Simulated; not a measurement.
## Ga₂Sb₃: from a trial structure to a relaxed crystal

Method: DFT PBE, scalar-relativistic, plane waves, PAW. Cutoff 420 eV, Γ-centred k mesh, Gaussian smearing, no spin polarisation in the final step.

Ga₂Sb₃ was placed on the sites of a reported Mg3P2 cell (Pn-3m, No. 224), with Ga in place of P, Sb in place of Mg, at a guessed volume.

```
CELL_PARAMETERS angstrom
6.48296 0.00000 0.00000
0.00000 6.48296 0.00000
0.00000 0.00000 6.48296
ATOMIC_POSITIONS crystal
Ga 0.25000 0.25000 0.25000
Ga 0.25000 0.75000 0.75000
Ga 0.75000 0.75000 0.25000
Ga 0.75000 0.25000 0.75000
Sb 0.00000 0.50000 0.50000
Sb 0.00000 0.50000 0.00000
Sb 0.50000 0.00000 0.50000
Sb 0.00000 0.00000 0.50000
Sb 0.50000 0.00000 0.00000
Sb 0.50000 0.50000 0.00000
```

Cell and atoms relax at zero pressure; the relaxation can't lower the symmetry of the start. After a coarse first stage the cell is made exact in the group found at 0.06 Å.

Energies over the elements count from the elements' standard structures at the same level, with no empirical corrections.

Q: What does it relax into?

A: It keeps Pn-3m (No. 224). Conventional cell: a = 6.761 Å. Ga has 6 Sb at 2.93 Å; Sb is coordinated by 4 Ga at 2.93 Å and 4 Sb at 3.38 Å.

```
Ga Sb
1.0
     6.76054    0.00000    0.00000
     0.00000    6.76054    0.00000
     0.00000    0.00000    6.76054
Ga Sb
4 6
Direct
  0.25000 0.25000 0.25000
  0.25000 0.75000 0.75000
  0.75000 0.75000 0.25000
  0.75000 0.25000 0.75000
  0.00000 0.50000 0.50000
  0.00000 0.50000 0.00000
  0.50000 0.00000 0.50000
  0.00000 0.00000 0.50000
  0.50000 0.00000 0.00000
  0.50000 0.50000 0.00000
```

Q: What are its volume, energy, density and gap?

A: The volume per atom is 30.90 Å³. The density is 5.42 g/cm³. The energy over the elements is 0.21 eV/atom and the gap on the 6×6×6 mesh is 0 eV (a metal).

The final run used a 6×6×6 mesh on its 10-atom cell and 0.10 eV smearing. The k mesh leaves about 4 meV/atom of noise in metals. Spin–orbit coupling is left out. Symmetry constrained the relaxation, so the result can be a saddle point.

Cost: 3 runs of about 2.5 core-minutes in all, on Arm Neoverse V2 (shared hosts).